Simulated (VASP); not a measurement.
# Settings for InP: G0W0 in imaginary time on PBE

InP, F-43m (no. 216), 2 atoms in the cell. PBE, GW; PAW potentials In_d_GW, P_GW (PBE set). VASP 6.6.1.

Wanted: quasiparticle gap at the zone centre within 0.1 eV; correction of the gap between the band edges on the mesh within 0.1 eV.

GW scheme: G0W0 low-scaling; Iterations: 1; Orbital cutoff (eV): 350.

Correction of the gap between the band edges on the mesh: the quasiparticle gap less the starting one, each between the band edges on the mesh, wherever they lie.

POSCAR:
```
InP
1.0
    0.0000000000      2.9305000000      2.9305000000
    2.9305000000      0.0000000000      2.9305000000
    2.9305000000      2.9305000000      0.0000000000
In P
1 1
Direct
    0.0000000000      0.0000000000      0.0000000000
    0.7500000000      0.7500000000      0.7500000000
```

The series start from Grid for exchange (PRECFOCK): Normal; Frequency points: 12; Response cutoff (eV): 130; Band count (at most all that the basis holds): filled + 1.5 x plane waves under ENCUTGW; k mesh: 2 2 2; Groups of time points: set by MAXMEM. Each series keeps the choices made before it, and each single choice may use up half of a tolerance. Times cover all steps of a run.

## Grid for exchange (PRECFOCK)

| Grid for exchange (PRECFOCK) | Quasiparticle gap at the zone centre (eV) | Correction of the gap between the band edges on the mesh (eV) | Time (s) |
|---|---|---|---|
| Normal | 1.12 | 0.51 | 330 |
| Fast | 1.12 | 0.51 | 89 |
| Low | 1.12 | 0.51 | 99 |

Chosen: Fast, the fastest of those that stay within half of the tolerance.

## Frequency points

| Frequency points | Quasiparticle gap at the zone centre (eV) | Correction of the gap between the band edges on the mesh (eV) |
|---|---|---|
| 4 | 4.66 | 4.06 |
| 6 | 1.32 | 0.71 |
| 8 | 1.06 | 0.46 |
| 12 | 1.12 | 0.51 |
| 16 | 1.10 | 0.49 |
| 20 (reference) | 1.10 | 0.50 |

Chosen: 8, the loosest value from which every tighter one stays within half of the tolerance.

## Response cutoff (eV)

| Response cutoff (eV) | Quasiparticle gap at the zone centre (eV) | Correction of the gap between the band edges on the mesh (eV) | Time (s) |
|---|---|---|---|
| 50 | 1.07 | 0.47 | 69 |
| 100 | 1.10 | 0.50 | 70 |
| 130 | 1.06 | 0.46 | 70 |
| 150 | 1.06 | 0.45 | 82 |
| 200 (reference) | 1.04 | 0.44 | 88 |

Chosen: 130.

## Band count (at most all that the basis holds)

| Band count (at most all that the basis holds) | Quasiparticle gap at the zone centre (eV) | Correction of the gap between the band edges on the mesh (eV) |
|---|---|---|
| filled + 0.15 x plane waves under ENCUTGW | 1.28 | 0.67 |
| filled + 0.4 x plane waves under ENCUTGW | 1.09 | 0.49 |
| filled + 0.8 x plane waves under ENCUTGW | 1.13 | 0.53 |
| filled + 1.5 x plane waves under ENCUTGW | 1.06 | 0.46 |
| filled + 2.0 x plane waves under ENCUTGW (reference) | 1.05 | 0.45 |

Chosen: filled + 1.5 x plane waves under ENCUTGW.

## k mesh

| k mesh | Quasiparticle gap at the zone centre (eV) | Correction of the gap between the band edges on the mesh (eV) |
|---|---|---|
| 2 2 2 | 1.06 | 0.46 |
| 3 3 3 | 1.11 | 0.44 |
| 4 4 4 (reference) | 1.14 | 0.45 |

Chosen: 3 3 3.

## Groups of time points

| Groups of time points | Quasiparticle gap at the zone centre (eV) | Correction of the gap between the band edges on the mesh (eV) |
|---|---|---|
| set by MAXMEM | 1.11 | 0.44 |
| 2 | 1.11 | 0.44 |
| 4 | 1.11 | 0.44 |

Chosen: set by MAXMEM.

A joint check of all choices isn't shown.

## The input

INCAR.step1:
```
PREC = Accurate
ENCUT = 350
ISMEAR = 0
SIGMA = 0.05
LASPH = T
LREAL = F
GGA = PE
ALGO = Normal
EDIFF = 1E-8
NELM = 150
LWAVE = T
LCHARG = F
```

INCAR.step2, as INCAR.step1 but for:
```
- ALGO = Normal
- NELM = 150
+ ALGO = Exact
+ NELM = 1
+ ISTART = 1
+ NBANDS = 260
+ LOPTICS = T
```

INCAR.step3:
```
PREC = Accurate
ENCUT = 350
ISMEAR = 0
SIGMA = 0.05
LASPH = T
LREAL = F
GGA = PE
ALGO = G0W0R
NBANDS = 260
NBANDSGW = 13
ENCUTGW = 130
NOMEGA = 8
PRECFOCK = Fast
ISTART = 1
LWAVE = F
LCHARG = F
MAXMEM = 1800
LFOCKSTD = T
```

KPOINTS:
```
Automatic mesh
0
Gamma
  3 3 3
  0 0 0
```

Commands (each step's output is kept before the next begins):
```
cat potpaw_PBE.64/In_d_GW/POTCAR potpaw_PBE.64/P_GW/POTCAR > POTCAR
cp INCAR.step1 INCAR
mpirun -np 4 vasp_std > vasp.out
cp INCAR.step2 INCAR
mpirun -np 4 vasp_std > vasp.out
cp INCAR.step3 INCAR
mpirun -np 4 vasp_std > vasp.out
```

Limits: spin-orbit coupling is left out, which changes the gap somewhat with In; odd meshes miss points of the zone boundary, so the band edges on them can be other ones than on even meshes.

The chosen input took VASP 6.6.1 269 s on 4 cores (Intel Xeon Platinum 8488C (Sapphire Rapids)), a shared host.

## An input that fails: LOPTICS left out

It runs to its end, but against the unchanged starting input it is off by 4.83 eV in the quasiparticle gap at the zone centre, 4.82 eV in the correction of the gap between the band edges on the mesh.

Changes against the starting input:
```
(step 2)
- LOPTICS = True
```
